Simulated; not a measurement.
# Li3As: a single-point run

The task is a single-point run on Li3As. The structure is shown as the input types it. The cell is built on a prototype (BiF3 type) and needn't be the phase found in nature.

Program: an electronic-structure code. Level of theory: density functional or hybrid calculation with the settings of its input, plane waves (as first typed). These are calculated values, not measurements.

1 further run of the same task is left out (for a known fault of the program).

### Step 1. The structure to begin with

Symmetry: Fm-3m, No. 225, cubic system. The conventional cell has a = 6.108 Å, b = 6.108 Å, c = 6.108 Å, α = 90.00°, β = 90.00°, γ = 90.00°. Around Li (site symmetry -43m) lie 4 Li at 2.64 Å and 4 As at 2.64 Å. Li (site symmetry m-3m) is surrounded by 8 Li at 2.64 Å. As (site symmetry m-3m) has 8 Li at 2.64 Å as nearest neighbours.

Coordinates:

```
Li As
1.0
     0.00000    3.05386    3.05386
     3.05386    0.00000    3.05386
     3.05386    3.05386    0.00000
Li As
3 1
Direct
  0.25000 0.25000 0.25000
  0.75000 0.75000 0.75000
  0.50000 0.50000 0.50000
  0.00000 0.00000 0.00000
```

### Step 2. The run

input.yaml

```yaml
crystal:
  lattice:
    - [0.0, 3.0538566282, 3.0538566282]
    - [3.0538566282, 0.0, 3.0538566282]
    - [3.0538566282, 3.0538566282, 0.0]
  atoms:
    - { symbol: Li, position: [0.25, 0.25, 0.25] }
    - { symbol: Li, position: [0.75, 0.75, 0.75] }
    - { symbol: Li, position: [0.5, 0.5, 0.5] }
    - { symbol: As, position: [0.0, 0.0, 0.0] }
kpoints:
  mp_grid: { grid: [6, 6, 6] }
hamiltonian:
  xc: pbe
scf:
  occupations: { method: fixed }
  n_extra_bands: 5
  mixing: { beta: 0.005 }
  max_iter: 81
output:
  forces: true
  stress: true
  eigenvalues: true
```

The run is started by

```sh
$ dft run input.yaml --threads 4 --pin off --max-ram 3686MiB --backend cpu --events-out ev --progress --plain --runs-dir out
```

**Question.** How will this run end, and is anything wrong with its input?

The program finished normally. Convergence says nothing about whether the input makes sense.

The suspect setting: scf.mixing.beta is 0.005. What could go wrong: mixing too weak. Here it converged all the same; such a setting changes the road, not the converged state.

The test: delete scf.mixing.beta (the default then holds).

Time and hardware: of two timed runs behind this (inputs of 4 atoms), the shorter needed 0.61 s of wall time and the longer 1.2 s, on 4 threads of Arm Neoverse V1. Of these: PBE single point, 0.61 s. The hosts were shared, and the program was a development build.
